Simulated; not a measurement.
## A series in volume ratio on ZrS

All results are calculated. Plane-wave density functional theory, PAW datasets, Gaussian smearing 0.05 eV: equation of state, the given cell scaled in volume with shape and atoms relaxed at each volume.

The cell before it is scaled or strained (space group Fm-3m, No. 225):
```
cell vectors (Å)
   0.0000     2.6134     2.6134
   2.6134     0.0000     2.6134
   2.6134     2.6134     0.0000
atoms (fractions of the cell vectors)
Zr  0.50000  0.50000  0.50000
S   0.00000  0.00000  0.00000
```

Settings of every row: paw set soft_2; functional PBE; spin treatment none; moment partition spheres; spin axis none; wave cutoff 420 eV; k mesh 12x12x12; symmetry use detected.

Atom hubbard u: 0 on all atoms.

| row | volume ratio | V (Å³/atom) | energy above given cell (meV per atom) | pressure (GPa) |
| --- | --- | --- | --- | --- |
| 1 | 0.945 | 16.868 | 24.87 | 8.584 |
| 2 | 0.96 | 17.135 | 12.76 | 5.98 |
| 3 | 0.98 | 17.492 | 3.05 | 2.826 |
| 4 | 1 | 17.849 | 0 | 0 |
| 5 | 1.02 | 18.206 | 2.92 | -2.531 |
| 6 | 1.04 | 18.563 | 11.17 | -4.798 |
| 7 | 1.07 | 19.099 | 32.37 | -7.76 |
| 8 | 1.1 | 19.634 | ? | ? |

Question: what energy above given cell and pressure should row 8 give?

Worked fit of energy above given cell. Take u = (V_r/V)^(2/3) − 1 with V_r = 17.849 Å³ an atom, which is twice the finite (Eulerian) strain; such expansions in the strain, on which the Birch-Murnaghan equation of state is built, carry the rest volume and the bulk modulus. The shown rows have u = 0.03841, 0.02759, 0.01356, 0, -0.01312, -0.02581, -0.04412. Least squares give energy above given cell = 0 − 3.43 × u + 16762 × u² + 4774 × u³ meV per atom; a parabola predicts inner rows, each left out in turn, worse (root mean square 0.093 against 0.0048 meV per atom). All shown rows lie on it to the printed digit. Its lowest point lies at u = 0.0001, or V = 17.85 Å³ an atom, and the curvature there gives the bulk modulus with shape and atoms relaxed, B = (4/9)(1 + u)² E″(u)/V = 134 GPa. The withheld row has u = -0.06157, so the fit gives 0 − 3.43 × (-0.06157) + 16762 × (-0.06157)² + 4774 × (-0.06157)³ = 62.64 meV per atom.

The calculation gave 62.68 meV per atom. The fit lies 0.04 meV per atom (0.064 % of the column's range) below it; its largest miss of a shown row is 0.00 meV per atom. This row lies beyond the range of the fit.

Worked fit of pressure. Take u = (V_r/V)^(2/3) − 1 with V_r = 17.849 Å³ an atom, which is twice the finite (Eulerian) strain; such expansions in the strain, on which the Birch-Murnaghan equation of state is built, carry the rest volume and the bulk modulus. The shown rows have u = 0.03841, 0.02759, 0.01356, 0, -0.01312, -0.02581, -0.04412. Least squares give pressure = −0.0005 + 200.439 × u + 579.67 × u² + 522.3 × u³ GPa; a parabola predicts inner rows, each left out in turn, worse (root mean square 0.01 against 0.002 GPa). The rows lie off it by 0.001, -0.002, 0.001, 0.001, 0.001, -0.001, 0.000. The pressure vanishes at u = 0.0000, or V = 17.85 Å³ an atom, and there the bulk modulus with shape and atoms relaxed is B = −V dP/dV = (2/3)(1 + u) dP/du = 134 GPa. The withheld row has u = -0.06157, so the fit gives −0.0005 + 200.439 × (-0.06157) + 579.67 × (-0.06157)² + 522.3 × (-0.06157)³ = -10.266 GPa.

The calculation gave -10.265 GPa. The fit lies 0.001 GPa (0.0053 % of the column's range) below it, one unit of the last digit. This row lies beyond the range of the fit.

Run times: 8 of the runs behind this (PBE single point; inputs of 2 atoms) took 0.82 to 5.4 s of wall time each (median 0.93 s), on 4 threads of Arm Neoverse V1. Launch command: `dft run input.yaml --threads 4 --pin off --max-ram 7168MiB --backend cpu --events-out ev --progress --plain --runs-dir out`. The hosts were shared, so the times are rough. The program was a development build.
